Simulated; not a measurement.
The calculation used an electronic-structure code, DFT PBE, scalar-relativistic, plane waves, PAW. Settings: cutoff 420 eV, Γ-centred meshes spaced at most about 0.3 Å⁻¹, and about 0.25 Å⁻¹ or finer for metals (2π included), Gaussian smearing. No spin polarisation.

Each guess is relaxed in cell and atoms at zero pressure, on a coarse mesh first where it starts far from rest and then on a converged one. The steps can't lower the symmetry of the start, but it can rise. Energies are static (0 K, no zero-point motion).

Two unrelaxed guesses for IrRh4:

A.

```yaml
crystal:
  lattice:
    - [-3.00244, 3.00244, 1.89891]
    - [3.00244, -3.00244, 1.89891]
    - [3.00244, 3.00244, -1.89891]
  atoms:
    - { symbol: Ir, position: [0.00000, 0.00000, 0.00000] }
    - { symbol: Rh, position: [0.80000, 0.60000, 0.40000] }
    - { symbol: Rh, position: [0.20000, 0.40000, 0.60000] }
    - { symbol: Rh, position: [0.40000, 0.80000, 0.20000] }
    - { symbol: Rh, position: [0.60000, 0.20000, 0.80000] }
```

B.

```yaml
crystal:
  lattice:
    - [2.63133, 0.00000, 0.00000]
    - [-1.31566, 2.27880, 0.00000]
    - [0.00000, 0.00000, 22.83812]
  atoms:
    - { symbol: Ir, position: [0.66667, 0.33333, 0.75000] }
    - { symbol: Ir, position: [0.33333, 0.66667, 0.25000] }
    - { symbol: Rh, position: [0.66667, 0.33333, 0.95000] }
    - { symbol: Rh, position: [0.66667, 0.33333, 0.15000] }
    - { symbol: Rh, position: [0.66667, 0.33333, 0.35000] }
    - { symbol: Rh, position: [0.66667, 0.33333, 0.55000] }
    - { symbol: Rh, position: [0.33333, 0.66667, 0.65000] }
    - { symbol: Rh, position: [0.33333, 0.66667, 0.85000] }
    - { symbol: Rh, position: [0.33333, 0.66667, 0.05000] }
    - { symbol: Rh, position: [0.33333, 0.66667, 0.45000] }
```

Task: Which guess leads to the lower structure, and by how much?

Result: A ends lower, by 49 meV/atom. A: I4/m at 13.7 Å³/atom → I4/m at 14.1 Å³/atom; B: P6_3/mmc at 13.7 Å³/atom → P6_3/mmc at 14.2 Å³/atom. Counting all near atoms (those within 1.25 times the shortest distance at each site), the end of A and the end of B both have Ir 12, Rh 12. End of A. Conventional cell: a = 6.067 Å, c = 3.835 Å. Around Ir lie 12 Rh at 2.71 Å; Rh is surrounded by 9 Rh at 2.70–2.73 Å and 3 Ir at 2.71 Å. End of B. Conventional cell: a = 2.731 Å, c = 21.973 Å. Ir has 6 Rh at 2.70 Å and 6 Ir at 2.73 Å; Rh on its first site is surrounded by 12 Rh at 2.69–2.73 Å; around Rh on its second site lie 3 Ir at 2.70 Å and 9 Rh at 2.71–2.73 Å.

Ends held by symmetry can be saddle points. Spin–orbit coupling, which can matter for Ir, is left out.
